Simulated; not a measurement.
# LiCd from its elements: all-electron against pseudopotential results

```
Li Cd
1.0
     0.00000    3.36604    3.36604
     3.36604    0.00000    3.36604
     3.36604    3.36604    0.00000
Li Cd
2 2
Direct
  0.75000 0.75000 0.75000
  0.50000 0.50000 0.50000
  0.25000 0.25000 0.25000
  0.00000 0.00000 0.00000
```

The cell comes from a relaxation on PAW files under the same functional, begun from a database entry that needn't be the ground state.

Level of theory: DFT with PBE, scalar-relativistic, in the program; a Γ-centred 9×9×9 k mesh, Fermi–Dirac smearing of 0.05 eV, no spin polarisation. LAPW: all electrons, basis error target 0.5 meV/atom; PAW: frozen-core files, cutoff 420 eV; norm-conserving: pseudopotentials, cutoff 1071 eV.

The elements are taken as Cd hcp, Li bcc, each relaxed on PAW files under the same functional and computed by the same method as the compound; zero-point and thermal terms are left out.

The norm-conserving files are those that the library serves for this functional.

Problem. Give the formation energy by each method, with the residual pressure at this cell and the LAPW gap.

Solution. 

```tsv
method	ΔE(formation) (eV/atom)	P at this cell (GPa)	gap (eV)
LAPW	-0.264	-0.02	0.00
PAW	-0.264	-0.02	–
norm-conserving	-0.264	-0.01	–
```

Problem. Give the LAPW value for one formula unit in kJ/mol.

Solution. -0.264 eV/atom × 2 atoms × 96.485 kJ/(mol·eV) = -50.9 kJ/mol, at zero temperature and without zero-point motion.

Cost: 3 timed runs behind this (inputs of 4 atoms) needed 5.4 to 43 s of wall time each, on one thread of Arm Neoverse V1. Launch command: `dft run input.yaml --threads 1 --pin off --max-ram 3072MiB --backend cpu --events-out ev --progress --plain --runs-dir out`. The hosts were shared, and the program was a development build.
